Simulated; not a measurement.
Theory: DFT PBE, scalar-relativistic, plane waves, PAW. Settings: cutoff 420 eV, Γ-centred meshes spaced at most about 0.3 Å⁻¹, and about 0.25 Å⁻¹ or finer for metals (2π included), Gaussian smearing. No spin polarisation.

These are static total energies at zero pressure.

Two relaxed structures of SiBr:

A.

```
Si Br
1.0
     4.81261    0.00000    0.00000
    -2.40630    4.16784    0.00000
     0.00000    0.00000    5.10459
Si Br
2 2
Direct
  0.00000 0.00000 0.00000
  0.00000 0.00000 0.50000
  0.33333 0.66667 0.25000
  0.66667 0.33333 0.75000
```

B.

```
Si Br
1.0
    -1.75045    3.25137    4.31235
     1.75045   -3.25137    4.31235
     1.75045    3.25137   -4.31235
Si Br
2 2
Cartesian
  0.0000 5.3074 0.0000
  0.0000 1.1954 0.0000
  0.0000 0.0000 2.4616
  0.0000 0.0000 6.1631
```

Problem. Which would you expect to be lower, and how large is the difference?

Solution. A is lower, by 31 meV/atom. A has space group P6_3/mmc (No. 194), 25.6 Å³/atom and no gap on its mesh; B has space group Immm (No. 71), 24.5 Å³/atom and no gap. Counting Br atoms around Si (those within 1.25 times the shortest such distance or 1.15 times the sum of covalent radii; a plus sign parts nearer from farther groups; the shortest distance is added where it is long for a bond), A has Si 6 from 3.1 Å and B has Si 2+4 from 2.7 Å. A holds Si–Si chains (shortest 2.55 Å); B holds Si–Si pairs (shortest 2.39 Å). The lower one is the more open, so pressure narrows the difference. Even the lower one lies +0.39 eV/atom against the reference forms of the elements (uncorrected), so neither is stable at this level. In A, Si is surrounded by 2 Si at 2.55 Å and 6 Br at 3.06 Å; around Br lie 6 Si at 3.06 Å and 6 Br at 3.77 Å. In B, Si is surrounded by 1 Si at 2.39 Å, 2 Br at 2.74 Å and 4 Br at 3.27 Å; around Br lie 2 Si at 2.74 Å. Both come from invented guesses.

Weakly bound directions are ill-defined at this level, which has no dispersion term (Immm), and this can change margins and order among such cells. Cells relaxed within their symmetry can be saddle points.

The small preference for A probably reflects a trade in Si–Si bonding: B has one contact per Si at 2.39 Å, close to a normal single bond, whereas A has two stretched ones at 2.55 Å, which spread the bonding along a chain. More even Si–Br electrostatics in A may also contribute, and the energies alone can't separate the two. In both cells even the shortest Si–Br distances are far beyond a normal covalent bond, so the higher Br counts signify weak or bridging contacts, not extra full bonds.

Silicon at this composition would normally complete its octet tetrahedrally, with one short terminal Si–Br bond and Si–Si bonds for the rest. Neither structure allows this, which plausibly explains both the missing gaps and the positive energy against the elements. Silicon bromides with such bonding are well known, and the tetrabromide forms exothermically. The +0.39 eV/atom therefore counts against these two frameworks, not against the composition: a layered or polymeric silicon network with terminal Br could lie much lower.
